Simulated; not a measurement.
The guess for Cs2InGaC6N6 was made by a generator: cyanide-bridged rock-salt net of two metals, 2 guest cations a cell (Fm-3m, No. 225). The dimensions are guesses.

```yaml
crystal:
  lattice:
    - [0.00000, 5.15600, 5.15600]
    - [5.15600, 0.00000, 5.15600]
    - [5.15600, 5.15600, 0.00000]
  atoms:
    - { symbol: Cs, position: [0.25000, 0.25000, 0.25000] }
    - { symbol: Cs, position: [0.75000, 0.75000, 0.75000] }
    - { symbol: In, position: [0.00000, 0.00000, 0.00000] }
    - { symbol: Ga, position: [0.50000, 0.50000, 0.50000] }
    - { symbol: C, position: [0.80595, 0.19405, 0.19405] }
    - { symbol: C, position: [0.19405, 0.80595, 0.19405] }
    - { symbol: C, position: [0.19405, 0.19405, 0.80595] }
    - { symbol: C, position: [0.19405, 0.80595, 0.80595] }
    - { symbol: C, position: [0.80595, 0.19405, 0.80595] }
    - { symbol: C, position: [0.80595, 0.80595, 0.19405] }
    - { symbol: N, position: [0.69249, 0.30751, 0.30751] }
    - { symbol: N, position: [0.30751, 0.69249, 0.30751] }
    - { symbol: N, position: [0.30751, 0.30751, 0.69249] }
    - { symbol: N, position: [0.30751, 0.69249, 0.69249] }
    - { symbol: N, position: [0.69249, 0.30751, 0.69249] }
    - { symbol: N, position: [0.69249, 0.69249, 0.30751] }
```

These are results of an electronic-structure code, DFT PBE, scalar-relativistic, plane waves, PAW, not measurements. Cutoff 420 eV, Gaussian smearing, Γ-centred meshes. Cell and atoms relax first on a coarse mesh and then on a finer one. In between, the cell is made exact in the group found at 0.06 Å. In metals the finer mesh still leaves noise of several meV/atom or more. The steps can't lower the symmetry of their start. No spin polarisation in the relaxation; trial moments died out in a coarse test.

A guess keeps its type if space group and coordination stay and the shape of the cell changes little (axis ratios within about 15 %, angles within 6°); the volume may change.

Problem. Does this structure survive the relaxation?

Solution. It keeps its type. The symmetry stays Fm-3m (No. 225). The volume per atom grows by 22.5 %, from 17.1 to 21.0 Å³. The shortest distance goes from 1.17 Å (C–N) to 1.19 Å (C–N). Counting neighbours within 15 % of an atom's shortest distance, the start has C 1, Cs 24, Ga 6, In 6, N 1 and the end C 1, Cs 24, Ga 6, In 6, N 1.

Energies over the elements count from the elements' standard structures at the same level (N₂ as a molecule), with no fitted energy shifts.

Problem. At what energy does it end?

Solution. +0.33 eV/atom. The separate elements lie lower, so it is unstable against them.

The last run used a 6×6×6 mesh for its 16-atom cell and Gaussian smearing of 0.10 eV. The reference form of C is held partly by dispersion forces, which this level lacks. Symmetry constrained the relaxation, so the result can be a saddle point.

Wall times with 16 atoms in the input, where recorded: PBE single point (3 runs), 3.2 to 17 s each; PBE cell relaxation (2 runs), 27 to 41 s each. They ran on one thread of AMD EPYC 9R45 (Zen 5). Launch command: `dft run input.yaml --threads 1 --pin off --max-ram 2560MiB --backend cpu --events-out ev --progress --plain --runs-dir out`. This isn't a like-for-like benchmark. The hosts were shared, so the times are rough. The program was a development build.
